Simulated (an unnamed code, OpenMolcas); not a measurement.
Errors in the atomisation enthalpy at 298 K

8 molecules with two or more fluorines; the atomisation enthalpy at 298 K in kJ/mol, computed less measured. Shapes, held fixed at every level: PBE0-D4/def2-TZVP. Flexible molecules stand in one conformer, not always the lowest. Thermal terms are harmonic and unscaled (PBE0-D4/def2-TZVP); the spin-orbit lowering of the free atoms is taken from their spectra. Programs: unnamed code, OpenMolcas 26.06. Measured values: Active Thermochemical Tables, CRC Handbook of Chemistry and Physics, NIST-JANAF tables.

Levels: A = SPW92/def2-TZVPP; B = PBE0/STO-3G; C = B3LYP/6-31G* (spherical functions); D = BHLYP-D4/def2-TZVPP.

```
                  molecule  from tabulated heats     A     B     C     D
   SF2 (sulfur difluoride)                   732  +251  -126   -57  -107
AsF3 (arsenic trifluoride)                  1326  +353  -228   -22  -103
   BF3 (boron trifluoride)                  1944  +325   +79    +5  -102
   SOF2 (thionyl fluoride)                  1229  +448  -616   -79  -131
        S2F2 (SMILES FSSF)                  1049  +352  -175  -122  -158
NF3 (nitrogen trifluoride)                   843  +443   +88   +28  -163
   CHF3 (trifluoromethane)                  1869  +420   +13    +5  -126
  SiH2F2 (SMILES F[SiH2]F)                  1836  +198   -62   -80   -90
```

**Question.** Sum up the errors.

**Answer.** 
| level | kind | mean error | mean absolute error | worst case |
| --- | --- | --- | --- | --- |
| SPW92/def2-TZVPP | LDA | +348.8 | 348.8 | SOF2 |
| PBE0/STO-3G | global hybrid | -128.4 | 173.4 | SOF2 |
| B3LYP/6-31G* (spherical functions) | global hybrid | -40.2 | 49.8 | S2F2 |
| BHLYP-D4/def2-TZVPP | global hybrid | -122.5 | 122.5 | NF3 |

On this set B3LYP/6-31G* (spherical functions) has the smallest mean absolute error and SPW92/def2-TZVPP the largest. SPW92/def2-TZVPP is too high in 8 of 8; BHLYP-D4/def2-TZVPP is too low in 8 of 8. The heats of SF2 come from older tables and can be uncertain by 10 kJ/mol or more. Heats of the atoms come from ATcT where it has them, that of boron, 570 kJ/mol, from recent work. The levels differ in basis as well as in method. With so many references in doubt the order of the levels isn't settled. The tabulated values of AsF3, SOF2, S2F2, SiH2F2 are in doubt (older tables, estimates, or at odds with other calculations) and kept here. Over the 4 molecules whose values aren't doubted the mean absolute errors are A 359.8; B 76.5; C 23.8; D 124.5. A functional in a double-zeta set wins here by errors that cancel. Relativity is left out for As. The set is small.

The local density approximation overbinds throughout because it describes the compact, open-shell atoms worse than the molecules, where the density is smoother. BHLYP errs the other way: its large share of exact exchange removes much of the semilocal exchange that stands in for left-right correlation in the bonds. NF3 and BF3 have equally many bonds to fluorine, yet both errors are larger in NF3 (+443 and -163 against +325 and -102), although its atomisation enthalpy is less than half as large. This suggests that the less polar N–F bonds, crowded by lone pairs, depend more on correlation than the strongly polar B–F bonds.

The collapse of PBE0/STO-3G at SOF2 is probably a basis effect: a minimal set can't polarise sulfur enough to describe the short, highly polar S–O bond. An error in the measured heat can't explain it, since the other levels share that reference and come nowhere near -616.

Run times: 111 timed runs behind this, on 1 to 4 threads of various Arm Neoverse and Intel Xeon processors (where recorded). Among them: BHLYP-D4/def2-TZVPP single point in the unnamed code (8 runs, 3 to 5 atoms), 0.35 to 1 s each on 2 to 4 threads; PBE0-D4/def2-TZVP vibrational analysis in the unnamed code (8 runs, 3 to 5 atoms), 2.9 to 21 s each on 2 to 4 threads. Each time covers all that its run computed. Some hosts were shared, and the unnamed code was a development build.
